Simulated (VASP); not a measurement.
Crystal: TiI2.

```
CELL_PARAMETERS angstrom
0.00000 3.66704 3.66704
3.66704 0.00000 3.66704
3.66704 3.66704 0.00000
ATOMIC_POSITIONS crystal
Ti 0.00000 0.00000 0.00000
I 0.25000 0.25000 0.25000
I 0.75000 0.75000 0.75000
```

The cell comes from a database or a generator and needn't be the stable form of this composition.

```yaml
Program: VASP 6.6.1
Task: relaxation of cell and atoms
Functional: PBE
Potentials_or_basis: VASP PAW PBE potentials, release 64 (Ti_sv, I)
Cutoff: 600 eV
k_mesh: 6 × 6 × 6
Occupations: fermi-dirac, width 0.05 eV
Spin: no spin polarisation
```

At the start: pressure -2.8 GPa; volume 32.87 Å³/atom.

Where does the relaxation end?

Over 3 steps the energy falls by 25.9 meV/atom and the volume is 30.14 Å³/atom (-8.3 %); space group Fm-3m (No. 225, to 0.05 Å).

Step by step:
| step | energy change (eV) | largest force (eV/Å) | pressure (GPa) | volume (Å³) |
| --- | --- | --- | --- | --- |
| 1 | 0.0000 | 0.0000 | -2.76 | 98.62 |
| 2 | -0.0775 | 0.0000 | -0.15 | 90.75 |
| 3 | -0.0777 | 0.0000 | -0.02 | 90.41 |

Final structure:
```xyz
3
Lattice="0.0000 3.5624 3.5624 3.5624 0.0000 3.5624 3.5624 3.5624 0.0000" Properties=species:S:1:pos:R:3 pbc="T T T"
Ti    0.0000    0.0000    0.0000
I     1.7812    1.7812    1.7812
I     5.3435    5.3435    5.3435
```

Timing: the PBE cell relaxation behind this (3 atoms in its input) took 57 s (wall time) on one MPI rank of Intel Xeon 6975P-C (Granite Rapids). Command: `mpirun -np 1 vasp_std > vasp.out`. The host was shared with other jobs.
